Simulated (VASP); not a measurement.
# CdTe: core levels, initial state, 5 variants

CdTe, F-43m (no. 216), 2 atoms in the cell. PBE, core levels, initial state; PAW potentials Te, Cd (PBE set).

| Cell | Core level of Cd (eV) | Core level of Te (eV) | Time (s) |
|---|---|---|---|
| strain = -0.02 | 389.90 | 554.09 | 6.7 |
| strain = -0.01 | 389.85 | 554.05 | 6.5 |
| as given | 389.80 | 554.02 | 4.4 |
| strain = 0.01 | 389.78 | 554.02 | 7.2 |
| strain = 0.02 | 389.77 | 554.01 | 7.0 |

Limits: Levels are depths of Te 3d, Cd 3d below the valence top; the strain is along z alone, with the lattice in the plane and the fractional coordinates held.

## Input of the first row

INCAR:
```
SYSTEM = CdTe
ALGO     = Normal         ! electronic algorithm
EDIFF    = 1E-7           ! SCF threshold, eV
ENCUT    = 450            ! plane-wave cutoff, eV
GGA      = PE             ! functional
ICORELEVEL= 1            
ISMEAR   = 0              ! smearing method
KPAR     = 2            
LASPH    = .True.         ! aspherical terms in the spheres
LCHARG   = .False.        ! write CHGCAR
LREAL    = .False.        ! projectors in reciprocal space
LWAVE    = .False.        ! write WAVECAR
NELM     = 120            ! most SCF steps
PREC     = Accurate       ! precision mode
SIGMA    = 0.02           ! smearing width, eV
```

KPOINTS:
```
k-points
0
Gamma
  7 7 7
```

POSCAR:
```
CdTe
1.0
    0.0000000000      3.2050000000      3.1409000000
    3.2050000000      0.0000000000      3.1409000000
    3.2050000000      3.2050000000      0.0000000000
Te Cd
1 1
Direct
    0.7500000000      0.7500000000      0.7500000000
    0.0000000000      0.0000000000      0.0000000000
```

Commands:
```
cat potpaw_PBE.64/Te/POTCAR potpaw_PBE.64/Cd/POTCAR > POTCAR
mpirun -np 2 vasp_std > vasp.out
```

VASP 6.6.1 took 6.7 s on 2 cores (Intel Xeon 6975P-C (Granite Rapids)), a shared host.
